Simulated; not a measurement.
**Equilibrium volume of LaN by functional**

```cif
data_structure
_symmetry_space_group_name_H-M 'F-43m'
_symmetry_Int_Tables_number 216
_cell_length_a 5.6129
_cell_length_b 5.6129
_cell_length_c 5.6129
_cell_angle_alpha 90.000
_cell_angle_beta 90.000
_cell_angle_gamma 90.000
_cell_volume 176.83
loop_
_atom_site_label
_atom_site_type_symbol
_atom_site_symmetry_multiplicity
_atom_site_Wyckoff_symbol
_atom_site_fract_x
_atom_site_fract_y
_atom_site_fract_z
_atom_site_occupancy
La1 La 4 a 0.00000 0.00000 0.00000 1
N1 N 4 d 0.25000 0.25000 0.75000 1
```

The runs use the primitive cell with vectors (0.000, 2.806, 2.806), (2.806, 0.000, 2.806), (2.806, 2.806, 0.000) Å, to which the k mesh refers.

The cell was built from the zincblende type and relaxed in the same program, and has space group F-43m; it needn't be a known or the stable phase.

No spin–orbit coupling, which matters for the heavy atoms here.

All-electron LAPW, scalar-relativistic.

Sampling and basis: a Γ-centred 11×11×11 k mesh, Fermi–Dirac smearing of 0.05 eV, basis error target 1 meV/atom, no spin polarisation.

With PBE, a Birch–Murnaghan fit over five volumes gives V0 = 22.11 Å³/atom, B0 = 86.0 GPa and B0′ = 3.64. At the listed cell (22.10 Å³/atom) the functionals give these pressures:

```
functional  P (GPa)
       PBE     0.03
       LDA    -5.03
    PBEsol    -3.05
    r²SCAN    -0.35
```

Task: Taking the stiffness at this cell, B = B0 + B0′P = 86.1 GPa, to hold for all functionals, estimate each one's zero-pressure volume for this shape.

Result: Murnaghan's form from the cell, V0 = V (1 − B0′P/B)^(−1/B0′), gives LDA 20.96, PBEsol 21.38, r²SCAN 22.01 Å³/atom, against 22.11 for PBE; in length, LDA -1.8 %, PBEsol -1.1 %, r²SCAN -0.1 % from PBE. Each functional's own stiffness differs, by 20 to 30 % at times, and the shifts of volume are uncertain by as much.

Task: A second PBEsol run at V/V(cell) = 0.96 gives 0.50 GPa. Use both PBEsol points to improve its estimate.

Result: The mean modulus over that step is −ΔP/Δln V = 87 GPa. A Murnaghan curve with the same B0′ through both points has B0 = 92 GPa and V0 = 21.33 Å³/atom, which replaces the first estimate of 21.38.

Cost: 8 timed runs behind this (inputs of 2 atoms) needed 22 to 33 s of wall time each (median 25 s), on one thread (processor not recorded). Launch command of the longest: `dft run input.yaml --threads 1 --pin off --max-ram 2048MiB --backend cpu --events-out ev --progress --plain --runs-dir out`. The program was a development build.
